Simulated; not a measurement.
An input:

```yaml
crystal:
  lattice:
    - [-4.4403562392, 4.7970661564, 1.2706571341]
    - [4.7970661564, -4.4403562392, 1.2706571341]
    - [2.2105583323, 2.2105583323, -0.6173422673]
  atoms:
    - { symbol: P, position: [0.931484602, 0.068515398, 0.0] }
    - { symbol: P, position: [0.818515398, 0.181484602, 0.5] }
hamiltonian:
  xc: rpbe
  pseudopotentials:
    kind: paw
    paw:
      P: "pseudopotentials/P.paw"
basis:
  ecutwfc: 420
  fft_grid_basis: typed
kpoints:
  mp_grid: { grid: [14, 14, 11], shift: [0, 0, 0] }
magnetization:
  spin_polarized: false
scf:
  occupations: { method: fermi_dirac, width: 0.1 }
  lower_state_search: "off"
output:
  stress: true
```

and its output:

```
Engine: dft, aarch64-unknown-linux-gnu
Pseudopotentials: kind: paw
Pseudopotential: P, paw, valence charge 5, recommended cutoff 420 eV (normal) 
Functional definition: RPBE
  parameter kappa = 0.804
  parameter beta = 0.06672455060314922
  exchange = rpbe_x(kappa = kappa, mu = beta*pi^2/3)
  correlation = pbe_c(beta = beta)
Crystal: 2 atoms, lattice volume = 53.927 Å³
Basis set: ecut = 420 eV, 1071 PW (Γ)
Bands: 9, of which v1, the nominal top of the filled ones, is band 5 counted from 1 (4 counted from 0)
Symmetry: 4 space group operations
Space group: C2/c (ITA 15), of the structure as read, at distance tolerance 3.8e-5 Å
k-points: 582 of 2156
Non-local potential: P, projectors of the file, l = 0: 2, l = 1: 2, l = 2: 2
PAW form: soft (Blöchl's): semilocal exchange-correlation on the pseudo side does not see the compensation charge
PAW frozen core: P, regenerated for the run's functional, and the local potential with it (the file was generated under x = pbe(κ = 0.804, μ = 0.2195149727645171), c = pbe(β = 0.06672455060314922))
PAW one-centre angular grid: P, 110 points (default); XC on 64 Gauss nodes
Initial density: superposition of atomic densities (neutral atoms: chi_scale 0, normalization atom), corrected by the library's trained network
Initial wavefunctions: pseudopotential atomic-orbital guess
Functional: x = rpbe, c = pbe(β = 0.06672455060314922)
SCF iter   1: F=—  HF=-1517.507333 eV  |F-HF|=—  |Δ(HF+E_count)|=         —  Δρ=3.07e-3  dr2=8.47e-3  ethr=1.77e-3  ⟨swp⟩=6.9  Hψ=48677  notcnv=0
SCF iter   2: F=—  HF=-1517.505184 eV  |F-HF|=—  |Δ(HF+E_count)|=   2.15e-3  Δρ=1.95e-3  dr2=4.15e-3  ethr=8.47e-5  ⟨swp⟩=2.6  Hψ=15007  notcnv=0
SCF iter   3: F=—  HF=-1517.504079 eV  |F-HF|=—  |Δ(HF+E_count)|=   1.10e-3  Δρ=4.08e-4  dr2=3.40e-4  ethr=4.15e-5  ⟨swp⟩=2.0  Hψ=8215  notcnv=0
SCF iter   4: F=—  HF=-1517.504014 eV  |F-HF|=—  |Δ(HF+E_count)|=   6.44e-5  Δρ=6.10e-5  dr2=1.43e-6  ethr=3.40e-6  ⟨swp⟩=2.3  Hψ=7677  notcnv=0
SCF iter   5: F=—  HF=-1517.504015 eV  |F-HF|=—  |Δ(HF+E_count)|=   1.09e-6  Δρ=1.24e-5  dr2=5.03e-8  ethr=1.43e-8  ⟨swp⟩=2.5  Hψ=8797  notcnv=0
SCF iter   6: F=-1517.504016 eV  HF=-1517.504016 eV  |F-HF|=2.69e-9  |Δ(HF+E_count)|=   1.54e-7  Δρ=1.57e-6  dr2=1.23e-9  ethr=5.03e-10  ⟨swp⟩=3.4  Hψ=21500  notcnv=0
SCF 1 converged in 6 iterations: F = -1517.504016 eV  dr2 = 1.23e-9
SCF converged after 6 iterations
Free energy (F): -1517.504016 eV
Harris-Foulkes:  -1517.504016 eV  (|F-HF|=2.69e-9)
Internal energy: -1517.489586 eV  (E = F + TS)
E sigma→0 (E₀):  -1517.496801 eV
Entropy (-TS):   -0.014430 eV (-7.215 meV/atom)
Fermi energy:    3.784400 eV
--- Per-component energies (eV) ---
  E_band       = -25.001131
  E_kinetic    = 140.775805
  E_local      = -390.517474  (includes V_loc(G=0)·N_el)
  E_nonlocal   = 66.873962
  E_hartree    = 146.629402
  E_xc         = -122.931241
  E_vxc        = -121.088394  (∫ρ·V_xc dr)
  E_paw        = -1144.900513  (= ΣΔE_a)
  E_vpaw       = -14.303436  (= ΣTr[D̂ρ^β])
  E_aug_tail   = 0.000007  (compensation charges beyond the density's cutoff)
  E_ewald      = -213.358432
  E_core_change = -0.061100  (= ΣΔE_core)
  E_smearing   = -0.014430  (= −TS)
  E_closure    = 0.000000  (closes the sum)
  Σ components = -1517.504016   (vs F -1517.504016, Δ=0.00e0)
--- Stress (GPa, compression-positive) ---
        5.528886       0.757214      -0.413844
        0.757214       5.528886      -0.413844
       -0.413844      -0.413844       3.527490
  P = ⅓ Tr σ = 4.8618 GPa (48.618 kbar)
```

Command:

```sh
dft run input.yaml --threads 2 --pin off --max-ram 5120MiB --backend cpu --events-out ev --progress --plain --runs-dir out
```

On 2 threads of Arm Neoverse V2 (shared host) this took about 7.7 s of wall time and 15 s of CPU time.
